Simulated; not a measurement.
Put La₄NbO₃ in R-3m (No. 166): La on 6c and 6c; Nb on 3b; O on 6c and 3a. The guess for La₄NbO₃ was made by a generator: species swapped into a database cell of KCd4P3, with Nb on the K sites, La on the Cd sites and O on the P sites.

Computed with an electronic-structure code, DFT PBE, scalar-relativistic, plane waves, PAW. Cutoff 420 eV, Γ-centred mesh, Gaussian smearing, no spin polarisation.

The zero of energy is the elements' standard structures at the same level (O₂ as a molecule); no fitted shifts are applied.

Question: Which cell and coordinates does it relax to?

Answer:

Space group R-3m:H (No. 166). a = 3.716 Å, b = 3.716 Å, c = 44.943 Å, α = 90.00°, β = 90.00°, γ = 120.00°
| atom | site | symmetry | x | y | z |
| --- | --- | --- | --- | --- | --- |
| La | 6c | 3m | 0.3333 | 0.6667 | 0.7763 |
| La | 6c | 3m | 0.3333 | 0.6667 | 0.9662 |
| Nb | 3b | -3m | 0.6667 | 0.3333 | 0.8333 |
| O | 6c | 3m | 0.3333 | 0.6667 | 0.9151 |
| O | 3a | -3m | 0.0000 | 0.0000 | 0.0000 |

La on its first site is surrounded by 3 O at 2.42 Å and 3 Nb at 3.34 Å; La on its second site is surrounded by 1 O at 2.30 Å and 3 O at 2.63 Å; Nb is surrounded by 6 La at 3.34 Å and 6 Nb at 3.72 Å; O on a site of symmetry 3m is surrounded by 4 La at 2.30–2.42 Å; 1 more site not described. Another local minimum with the same sites may exist.

Question: And its energy and gap?

Answer: The energy over the elements is −1.72 eV/atom. The gap on the 12×12×12 mesh of the 8-atom cell is 0 eV (a metal).

The last run used Gaussian smearing of 0.10 eV. An odd number of electrons in the primitive cell allows no gap without spin; a larger cell or a magnetic state could open one. The cell is a metal run without spin; a magnetic state may lie lower. A structure relaxed within its symmetry needn't be a true minimum. Another cell of the same search, in R-3m, lies 125 meV/atom lower, so this cell isn't the stable form at this level.

Wall time of the runs with 8 atoms in the input, where recorded: PBE single point, 2 min; PBE cell relaxation (3 runs), 4 to 18 min each. They ran on one thread of Arm Neoverse V1. Launch command: `dft run input.yaml --threads 1 --pin off --max-ram 2560MiB --backend cpu --events-out ev --progress --plain --runs-dir out`. Each time covers all that its run computed. The hosts were shared with other jobs. The program was a development build.
